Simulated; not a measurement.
Computed with DFT PBE, scalar-relativistic, plane waves, PAW. Settings: cutoff 420 eV, Γ-centred meshes spaced at most about 0.3 Å⁻¹, and about 0.25 Å⁻¹ or finer for metals (2π included), Gaussian smearing. No spin polarisation in the final relaxations.

All energies are static (0 K, no zero-point motion).

Two forms of Si were relaxed alike.

A.

```
CELL_PARAMETERS angstrom
6.08797 0.00000 0.00000
0.00000 6.08797 0.00000
0.00000 0.00000 2.64530
ATOMIC_POSITIONS crystal
Si 0.13818 0.36182 0.25000
Si 0.86182 0.63818 0.25000
Si 0.36182 0.86182 0.75000
Si 0.63818 0.13818 0.75000
Si 0.50000 0.50000 0.00000
Si 0.00000 0.00000 0.50000
```

B.

```
CELL_PARAMETERS angstrom
3.13763 1.81151 3.42627
-3.13763 1.81151 3.42627
0.00000 -3.62302 3.42627
ATOMIC_POSITIONS crystal
Si 0.13898 0.13898 0.55524
Si 0.55524 0.13898 0.13898
Si 0.13898 0.55524 0.13898
Si 0.44476 0.86102 0.86102
Si 0.86102 0.86102 0.44476
Si 0.86102 0.44476 0.86102
```

Problem. Which form is favoured at zero pressure, and by what margin per atom?

Solution. They are level within the accuracy (2 meV/atom apart, with B the lower in these runs). A has space group P-4n2 (No. 118), 16.3 Å³/atom and no gap on its mesh; B has space group R-3m (No. 166), 19.5 Å³/atom and no gap. Counting all near atoms (those within 1.25 times the shortest such distance or 1.15 times the sum of covalent radii; a slash parts the counts of unlike sites), A has Si 5/6 and B has Si 5. Both come from invented guesses. A third cell relaxed alike, in Pccm, lies 120 meV/atom below the lower of the two. The part of the Crystallography Open Database at hand lists Si in space groups No. 64, 74, 164, 191, 194 and others; no cell shown has one of them.

The k mesh leaves some 4 meV/atom of noise in the energy of each metallic cell. Cells relaxed within their symmetry can be saddle points.

Cost: 3 of the runs behind this (PBE cell relaxation; inputs of 6 atoms) took 73 s to 2.5 min of wall time each, on one thread of Arm Neoverse V1 or Arm Neoverse V2. Launch command: `dft run input.yaml --threads 1 --pin off --max-ram 2560MiB --backend cpu --events-out ev --progress --plain --runs-dir out`. The hosts were shared, and the program was a development build.
